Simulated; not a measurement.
Level of theory: DFT PBE, scalar-relativistic, plane waves, PAW. Cutoff 420 eV, Γ-centred meshes of about 0.25 Å⁻¹ or finer for metals and 0.3 Å⁻¹ for insulators (2π included), Gaussian smearing. No spin polarisation.

This relaxed Hf2NbO2 cell comes from a structure search over trial cells.

Space group I4/mmm (No. 139). a = 3.207 Å, b = 3.207 Å, c = 13.201 Å, α = 90.00°, β = 90.00°, γ = 90.00°
| atom | site | symmetry | x | y | z |
| --- | --- | --- | --- | --- | --- |
| Hf | 4e | 4mm | 0.0000 | 0.0000 | 0.1432 |
| Nb | 2b | 4/mmm | 0.5000 | 0.5000 | 0.0000 |
| O | 4e | 4mm | 0.5000 | 0.5000 | 0.1807 |

Question: Is it a true minimum?

Answer: As far as tested, yes. The phonons at Γ show no imaginary mode. (Phonon run: 14×14×14 k mesh, Gaussian smearing of 0.10 eV.) After random moves of the atoms it relaxes back. Other q points weren't tested. The optical modes at Γ run from 96 to 422 cm⁻¹. Hf is surrounded by 5 O at 2.32–2.33 Å, 4 Nb at 2.95 Å and 4 Hf at 3.21 Å; Nb is surrounded by 2 O at 2.39 Å and 8 Hf at 2.95 Å; O has 5 Hf at 2.32–2.33 Å and 1 Nb at 2.39 Å.

These runs have no spin–orbit coupling, which can matter for Hf. An odd number of electrons in the primitive cell allows no gap without spin; a larger cell or a magnetic state could open one. Phonons of metals hang on the k mesh and the smearing.

Wall-clock times, where recorded: PBE cell relaxation (5 atoms), 5.8 min on one thread; PBE phonon run, 9.8 min on 3 threads. They ran on Intel Xeon at 2.7 GHz. The times give a sense of scale, and aren't a controlled comparison. The hosts were shared with other jobs. The program was a development build.
